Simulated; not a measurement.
Method: DFT PBE, scalar-relativistic, plane waves, PAW. Cutoff 420 eV, Γ-centred 4×4×6 mesh (16-atom cell), Gaussian smearing of 0.02 eV, no spin polarisation.

The zero of energy is the elements' standard structures at the same level; no fitted shifts are applied. The references include black phosphorus.

Problem. Give a relaxed trial structure of an orthorhombic semiconductor with formula Al₃BP₄, with a gap near 1.3 eV, a formation energy near −0.48 eV/atom and about 18 Å³ per atom, in a cell of 16 atoms.

Solution. Al₃BP₄, space group Pmn2_1 (No. 31). Al on a site of symmetry m is surrounded by 4 P at 2.38–2.43 Å; Al on a site of symmetry 1 has 4 P at 2.35–2.39 Å; B has 4 P at 2.00–2.02 Å; P on a site of symmetry m is surrounded by 1 B at 2.02 Å and 3 Al at 2.35–2.38 Å; 2 more sites not described.

```cif
data_structure
_symmetry_space_group_name_H-M 'P 1'
_symmetry_Int_Tables_number 1
_cell_length_a 7.4313
_cell_length_b 6.4330
_cell_length_c 6.1194
_cell_angle_alpha 90.000
_cell_angle_beta 90.000
_cell_angle_gamma 90.000
_cell_volume 292.54
loop_
_atom_site_label
_atom_site_type_symbol
_atom_site_fract_x
_atom_site_fract_y
_atom_site_fract_z
_atom_site_occupancy
Al1 Al 0.50000 0.84648 0.99766 1
Al2 Al 0.74751 0.67278 0.49896 1
Al3 Al 0.25249 0.67278 0.49896 1
Al4 Al 0.00000 0.15352 0.49766 1
Al5 Al 0.24751 0.32722 0.99896 1
Al6 Al 0.75249 0.32722 0.99896 1
B1 B 0.00000 0.82881 0.99839 1
B2 B 0.50000 0.17119 0.49839 1
P1 P 0.00000 0.82135 0.32782 1
P2 P 0.22102 0.68077 0.88772 1
P3 P 0.77898 0.68077 0.88772 1
P4 P 0.50000 0.87863 0.38775 1
P5 P 0.50000 0.17865 0.82782 1
P6 P 0.72102 0.31923 0.38772 1
P7 P 0.27898 0.31923 0.38772 1
P8 P 0.00000 0.12137 0.88775 1
```

| Quantity | Value |
| --- | --- |
| Volume per atom | 18.28 Å³ |
| Density | 2.45 g/cm³ |
| Energy over the elements | −0.475 eV/atom |
| Gap on the 4×4×6 mesh of the 16-atom cell | 1.30 eV |

It was reached by relaxing an invented guess, and it needn't be the stable form of this composition. Other answers may fit too; this one was computed.

Kohn–Sham gaps at this level usually fall short of measured ones. The reference form of P is held partly by dispersion forces, which this level lacks. A later test with randomly moved atoms came back to the same energy, though modes that don't fit the test's cell weren't probed.

Of two of the runs behind this (PBE cell relaxation; inputs of 16 atoms), the shorter needed 47 s of wall time and the longer 83 s, on one thread of Intel Xeon 6975P-C (Granite Rapids). Launch command: `dft run input.yaml --threads 1 --pin off --max-ram 2560MiB --backend cpu --events-out ev --progress --plain --runs-dir out`. The hosts were shared with other jobs. The program was a development build.
